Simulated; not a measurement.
Input

```yaml
crystal:
  lattice:
    - [4.4894421007, 0.0, 0.0]
    - [-2.2447210504, 3.887970908, 0.0]
    - [0.0, 0.0, 2.5736812903]
  atoms:
    - { symbol: Si, position: [0.0, 0.0, 0.0] }
    - { symbol: Si, position: [0.3333333333, 0.6666666667, 0.5] }
    - { symbol: Si, position: [0.6666666667, 0.3333333333, 0.5] }
hamiltonian:
  xc: r2scan
  pseudopotentials:
    kind: paw
    paw:
      Si: "pseudopotentials/Si.paw"
basis:
  ecutwfc: 500
  fft_grid_basis: typed
kpoints:
  mp_grid: { grid: [9, 9, 14], shift: [0, 0, 0] }
magnetization:
  spin_polarized: false
scf:
  occupations: { method: fermi_dirac, width: 0.1 }
  lower_state_search: "off"
output:
  stress: true
```

and its output:

```
Engine: dft, x86_64-unknown-linux-gnu
Pseudopotentials: kind: paw
Pseudopotential: Si, paw, valence charge 4, recommended cutoff 500 eV (meta_gga) 
Functional definition: r2SCAN
  parameter k0 = 0.174
  parameter k1 = 0.065
  parameter a1 = 4.9479
  exchange = r2scan_x(k0 = k0, k1 = k1, a1 = a1)
  correlation = r2scan_c
Crystal: 3 atoms, lattice volume = 44.923 Å³
Basis set: ecut = 500 eV, 1143 PW (Γ), exchange–correlation on 144×144×80 points (64 copies of the dense FFT grid, shifted against one another)
Bands: 10, of which v1, the nominal top of the filled ones, is band 6 counted from 1 (5 counted from 0)
Symmetry: 24 space group operations
Space group: P6/mmm (ITA 191), of the structure as read, at distance tolerance 3.6e-5 Å
k-points: 96 of 1134
Non-local potential: Si, projectors of the file, l = 0: 2, l = 1: 2, l = 2: 2
PAW form: soft (Blöchl's): semilocal exchange-correlation on the pseudo side does not see the compensation charge
PAW frozen core: Si, regenerated for the run's functional (the file was generated under x = pbe(κ = 0.804, μ = 0.2195149727645171), c = pbe(β = 0.06672455060314922))
PAW one-centre angular grid: Si, 302 points (default); XC on 160 Gauss nodes
Initial density: superposition of atomic densities (neutral atoms: chi_scale 0, normalization atom), corrected by the library's trained network
Initial wavefunctions: pseudopotential atomic-orbital guess
Functional: x = r2scan, c = r2scan; τ floored in thin density (d = 2e-4 eV/Å³)
SCF iter   1: F=-1915.091040 eV  HF=-1915.066541 eV  |F-HF|=2.45e-2  |Δ(HF+E_count)|=         —  Δρ=5.16e-3  dr2=1.10e-2  dr2_τ=9.78e-3  ethr=1.77e-3  ⟨swp⟩=5.2  Hψ=6862  notcnv=0
SCF iter   2: F=-1915.093998 eV  HF=-1915.094766 eV  |F-HF|=7.69e-4  |Δ(HF+E_count)|=   2.82e-2  Δρ=3.67e-3  dr2=5.48e-3  dr2_τ=7.44e-6  ethr=9.20e-5  ⟨swp⟩=2.0  Hψ=2672  notcnv=0
SCF iter   3: F=-1915.094300 eV  HF=-1915.094157 eV  |F-HF|=1.43e-4  |Δ(HF+E_count)|=   6.09e-4  Δρ=3.87e-4  dr2=1.35e-4  dr2_τ=5.81e-6  ethr=4.56e-5  ⟨swp⟩=2.1  Hψ=1501  notcnv=0
SCF iter   4: F=-1915.094389 eV  HF=-1915.094354 eV  |F-HF|=3.43e-5  |Δ(HF+E_count)|=   1.97e-4  Δρ=2.77e-4  dr2=4.57e-5  dr2_τ=7.32e-7  ethr=1.12e-6  ⟨swp⟩=2.0  Hψ=1562  notcnv=0
SCF iter   5: F=-1915.094414 eV  HF=-1915.094400 eV  |F-HF|=1.39e-5  |Δ(HF+E_count)|=   4.52e-5  Δρ=1.03e-4  dr2=3.38e-6  dr2_τ=3.39e-8  ethr=3.81e-7  ⟨swp⟩=2.0  Hψ=1538  notcnv=0
SCF iter   6: F=-1915.094418 eV  HF=-1915.094418 eV  |F-HF|=1.23e-7  |Δ(HF+E_count)|=   1.79e-5  Δρ=1.49e-5  dr2=6.26e-8  dr2_τ=6.94e-10  ethr=8.33e-10  ⟨swp⟩=3.4  Hψ=4211  notcnv=0
SCF 1 converged in 6 iterations: F = -1915.094418 eV  dr2 = 6.26e-8
SCF converged after 6 iterations
Free energy (F): -1915.094418 eV
Harris-Foulkes:  -1915.094418 eV  (|F-HF|=1.23e-7)
Internal energy: -1915.057745 eV  (E = F + TS)
E sigma→0 (E₀):  -1915.076081 eV
Entropy (-TS):   -0.036673 eV (-12.224 meV/atom)
Fermi energy:    10.205924 eV
--- Per-component energies (eV) ---
  E_band       = 51.999115
  E_kinetic    = 121.418757
  E_local      = 5.545667  (includes V_loc(G=0)·N_el)
  E_nonlocal   = 72.924304
  E_hartree    = 1.669648
  E_xc         = -155.511261
  E_vxc        = -152.399102  (∫ρ·V_xc dr)
  E_paw        = -1556.617271  (= ΣΔE_a)
  E_vpaw       = -5.648811  (= ΣTr[D̂ρ^β])
  E_aug_tail   = 0.000015  (compensation charges beyond the density's cutoff)
  E_vtau       = 6.818931  (kinetic-family band-sum trace: ∫τ·v_τ [+ j·A + Jᵃ·Aᵃ] dr)
  E_ewald      = -404.258305
  E_core_change = -0.229299  (= ΣΔE_core)
  E_smearing   = -0.036673  (= −TS)
  E_closure    = -0.000000  (closes the sum)
  Σ components = -1915.094418   (vs F -1915.094418, Δ=0.00e0)
--- Stress (GPa, compression-positive) ---
       -4.067637       0.000000      -0.000000
       -0.000000      -4.067637      -0.000000
       -0.000000      -0.000000      -2.082443
  P = ⅓ Tr σ = -3.4059 GPa (-34.059 kbar)
```

Launched by

```sh
dft run input.yaml --threads 1 --pin off --max-ram 3584MiB --backend cpu --events-out ev --progress --plain --runs-dir out
```

On 1 thread of Intel(R) Xeon(R) Platinum 8259CL CPU @ 2.50GHz (Skylake/Cascade Lake) (shared host) this took about 7.9 s of wall time and 7.8 s of CPU time.
